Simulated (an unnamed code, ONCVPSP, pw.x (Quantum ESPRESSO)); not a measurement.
## From atom to crystal: ONCV potential for germanium (Ge)

germanium, optimised norm-conserving Vanderbilt (ONCV), made with ONCVPSP 4.0.1.1 (patched build) (PBE, scalar-relativistic). Core [Ar] 3d10, reference 4s1.5 4p2.5. Waves: 4s: rc 1.75 bohr, ncon 4, nbas 7, qcut 4.2 1/bohr, 2 projectors, debl 3.5 Ha; 4p: rc 2.30 bohr, ncon 3, nbas 7, qcut 4.7 1/bohr, 2 projectors, debl 3.6 Ha. Local part: polynomial inside 1.35 bohr (lpopt 1, dvloc0 0 Ha). Core correction: polynomial model core, fcfact 0.75.

Crystal test: bcc Ge in pw.x 7.5, no spin, 14³ k-points, Fermi–Dirac smearing 0.01 Ry, cutoffs 70/280 Ry. The reference is all-electron LAPW (unnamed code) with the same functional, mesh and smearing; V0 and B0 come from Birch–Murnaghan fits to the pressures at five volumes. Errors are pseudo minus all-electron; Δ is the rms difference of the E(V) curves that follow from these fits, minima aligned, over ±6 % about the mean V0. Mesh and smearing are coarse, so the numbers serve the comparison and aren't converged zero-temperature values; the lattice is a test structure that the element need not adopt.

```tsv
V (Å³/atom)	P all-electron (GPa)	P pseudo (GPa)
18.392	3.30	-12.72
18.876	1.36	-13.20
19.360	-0.33	-13.59
19.844	-1.80	-13.91
20.328	-3.08	-14.16
```

All-electron: a0 = 3.377 Å (V0 = 19.26 Å³/atom), B0 = 64.5 GPa.

Pseudopotential: mean pressure error (GPa): -13.41. The pressure does not cross zero within the volumes sampled, so no fit is given. This is a poor potential for the solid.

At the middle volume, how do free energy and pressure move when the wave cutoff is lowered (ecutrho kept at four times it)?

```
cutoff (Ry)  shift of F (meV/atom)  shift of P (GPa)
         32                  +10.7             -0.12
         42                   +5.6             +0.05
         56                   +4.0             -0.02
```

The run at the middle volume (104 k-points, 5 iterations) took about 19 s on one core of a shared host (Neoverse-N1, 64 threads, 124 GiB, load 61).
